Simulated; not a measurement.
Theory: DFT PBE, scalar-relativistic, plane waves, PAW. Settings: cutoff 420 eV, Γ-centred meshes spaced at most about 0.3 Å⁻¹, and about 0.25 Å⁻¹ or finer for metals (2π included), Gaussian smearing. No spin polarisation.

Temperature and zero-point effects are left out.

Two relaxed structures of Si2Sn3:

A.

```cif
data_structure
_symmetry_space_group_name_H-M 'P6_3/mmc'
_symmetry_Int_Tables_number 194
_cell_length_a 3.6447
_cell_length_b 3.6447
_cell_length_c 21.2974
_cell_angle_alpha 90.000
_cell_angle_beta 90.000
_cell_angle_gamma 120.000
_cell_volume 245.01
loop_
_atom_site_label
_atom_site_type_symbol
_atom_site_symmetry_multiplicity
_atom_site_Wyckoff_symbol
_atom_site_fract_x
_atom_site_fract_y
_atom_site_fract_z
_atom_site_occupancy
Si1 Si 4 f 0.33333 0.66667 0.02528 1
Sn1 Sn 2 c 0.33333 0.66667 0.25000 1
Sn2 Sn 4 f 0.33333 0.66667 0.62694 1
```

B.

```cif
data_structure
_symmetry_space_group_name_H-M 'R-3m:H'
_symmetry_Int_Tables_number 166
_cell_length_a 3.7810
_cell_length_b 3.7810
_cell_length_c 29.2030
_cell_angle_alpha 90.000
_cell_angle_beta 90.000
_cell_angle_gamma 120.000
_cell_volume 361.54
loop_
_atom_site_label
_atom_site_type_symbol
_atom_site_symmetry_multiplicity
_atom_site_Wyckoff_symbol
_atom_site_fract_x
_atom_site_fract_y
_atom_site_fract_z
_atom_site_occupancy
Si1 Si 6 c 0.33333 0.66667 0.85097 1
Sn1 Sn 6 c 0.66667 0.33333 0.74759 1
Sn2 Sn 3 a 0.00000 0.00000 0.00000 1
```

Question: Which would you expect to be lower, and how large is the difference?

Answer: B is lower, by 16 meV/atom. A has space group P6_3/mmc (No. 194), 24.5 Å³/atom and no gap on its mesh; B has space group R-3m (No. 166), 24.1 Å³/atom and no gap. Counting Si atoms around Sn (those within 1.25 times the shortest such distance or 1.15 times the sum of covalent radii, 1.27 where that leaves under three; the shortest distance is added where it exceeds 1.18 times the sum of covalent radii; a slash parts the counts of unlike sites), A has Sn 2 from 4.8 Å/4 from 3.0 Å and B has Sn 3 from 3.0 Å/6+2 from 4.9 Å. Even the lower one lies +0.19 eV/atom against the reference forms of the elements (uncorrected), so neither is stable at this level. In A, around Si lie 3 Si at 2.36 Å, 3 Sn at 3.02 Å and 1 Sn at 3.24 Å; Sn on a site of symmetry -6m2 is surrounded by 6 Sn at 3.36 Å and 6 Sn at 3.64 Å; Sn on a site of symmetry 3m is surrounded by 3 Si at 3.02 Å, 1 Si at 3.24 Å, 3 Sn at 3.36 Å and 6 Sn at 3.64 Å. In B, around Si lie 3 Si at 2.41 Å, 3 Sn at 2.95 Å and 3 Sn at 3.73 Å; around Sn on a site of symmetry 3m lie 3 Si at 2.95 Å, 3 Sn at 3.22 Å, 3 Si at 3.73 Å and 6 Sn at 3.78 Å; Sn on a site of symmetry -3m has 6 Sn at 3.22 Å and 6 Sn at 3.78 Å. Both come from invented guesses. The lowest form computed isn't among them: it has Si and Sn ordered on diamond sites, space group R-3m (No. 166), 29.6 Å³/atom and lies 37 meV/atom below the best shown.

The k mesh leaves some 4 meV/atom of noise in the energy of each metallic cell. Cells relaxed within their symmetry can be saddle points. Some types were kept out of the candidates beforehand, so the set may lack a known form.
